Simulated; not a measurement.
Input and command of a calculation (plane waves; scalar-relativistic PAW potentials unless the input names others):

```yaml
crystal:
  lattice:
    - [3.8296272382, -3.72e-07, 0.0]
    - [-1.9148132969, 3.3165546613, 0.0]
    - [0.0, 0.0, 4.4130418007]
  atoms:
    - { symbol: Ti, position: [0.0, 0.0, -0.0625], spin: 2.0 }
    - { symbol: B, position: [0.0, 0.0, 0.4375] }
    - { symbol: Ti, position: [0.3333333333, 0.6666666667, 0.4375] }
    - { symbol: B, position: [0.3333333333, 0.6666666667, 0.9375] }
basis:
  ecutwfc: 420
kpoints:
  mp_grid: { grid: [12, 12, 10] }
hamiltonian:
  xc: pbesol
scf:
  occupations: { method: gaussian, width: 0.1 }
  max_iter: 60
output:
  forces: true
  eigenvalues: true
  stress: true
```

```bash
dft run input.yaml --threads 1 --pin off --max-ram 2560MiB --backend cpu --events-out ev --progress --plain --runs-dir out
```

What will the program do with this input?

The program refuses it, because of a moment without spin polarisation (crystal.atoms[0].spin: not typed → 2.0). Without that key it is accepted.

Abridged log:
```
Error: inconsistent input (magnetization.spin_polarized): false but per-atom `spin:`, `per_species`, `initial_magnetization`, `magnetic_field`, or `spin_locking` is set
```